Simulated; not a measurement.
## Relaxing beryllium (diamond)

Method: DFT, RPBE, plane waves (420 eV) with PAW, scalar-relativistic. (PAW data from PBE, frozen cores regenerated.)

k-point mesh 12×12×12, Fermi-Dirac smearing 0.1 eV, no spin polarisation. Cell and atoms relax.

Starting structure:

```
CELL_PARAMETERS angstrom
0.00000 2.22075 2.22075
2.22075 0.00000 2.22075
2.22075 2.22075 0.00000
ATOMIC_POSITIONS crystal
Be 0.12500 0.12500 0.12500
Be 0.87500 0.87500 0.87500
```

Task: The pressure at the start is 22.9 GPa. By how much does the volume change?

Result: From 10.95 to 15.10 Å³ per atom, 37.8 %. The final cell has a = 4.943 Å.

Task: How much energy does the relaxation gain?

Result: 234.0 meV per atom.

Path of the relaxation (the plane waves are chosen anew near the end, which can shift the energy a little):

```tsv
step	E − E(final) (meV/atom)	V (Å³/atom)	P (GPa)	max force (eV/Å)
0	234.03	10.952	22.95	0.000
1	70.36	12.593	10.20	0.000
2	7.14	14.301	2.38	0.000
3	2.00	14.915	0.41	0.000
4	1.83	15.053	0.01	0.000
5	0.02	15.053	0.12	0.000
6	0.01	15.096	0.00	0.000
7	0.00	15.096	0.00	0.000
```

The RPBE relaxation behind this (2 atoms in its input) took 3.5 s on 2 threads of Arm Neoverse V1. The host was shared with other jobs. The program was a development build.
